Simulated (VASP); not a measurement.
LaTe, 2 atoms in the cell. The structure is cubic, space group Fm-3m (No. 225). The conventional cell has a = 6.316 Å, b = 6.316 Å, c = 6.316 Å, α = 90.00°, β = 90.00°, γ = 90.00°. La (site symmetry m-3m) is surrounded by 6 Te at 3.16 Å. Te (site symmetry m-3m) has 6 La at 3.16 Å as nearest neighbours. The cell was built by a generator and needn't be a form met in nature.

- Program: VASP 6.6.1
- Task: relaxation of cell and atoms
- Functional: PBE
- Potentials or basis: VASP PAW PBE potentials, release 64 (La, Te)
- Cutoff: 600 eV
- k mesh: 12 × 12 × 12
- Occupations: gaussian, width 0.05 eV
- Spin: no spin polarisation
- Target pressure: 6 GPa
- Dipole correction: no
- Further INCAR settings: ALGO = Normal; EDIFF = 1e-06; IBRION = 2; EDIFFG = -0.005; NSW = 80; ISIF = 3
- Target pressure: 6 GPa

Potentials or basis: VASP PAW PBE potentials, release 64 (La, Te).

Command:

```sh
$ cat potpaw_PBE.64/La/POTCAR potpaw_PBE.64/Te/POTCAR > POTCAR
$ mpirun -np 1 vasp_std > vasp.out
```

Hardware: 1 thread of AMD EPYC 7R43 64-Core Processor (Zen 3), on a shared host.

How long does it take, and how much memory?

Wall time 3 min on 1 thread of AMD EPYC 7R43 64-Core Processor (Zen 3), with other jobs on the host, peak memory 0.24 GiB. Counts: scf iterations 28, k points 72, ion steps 3.
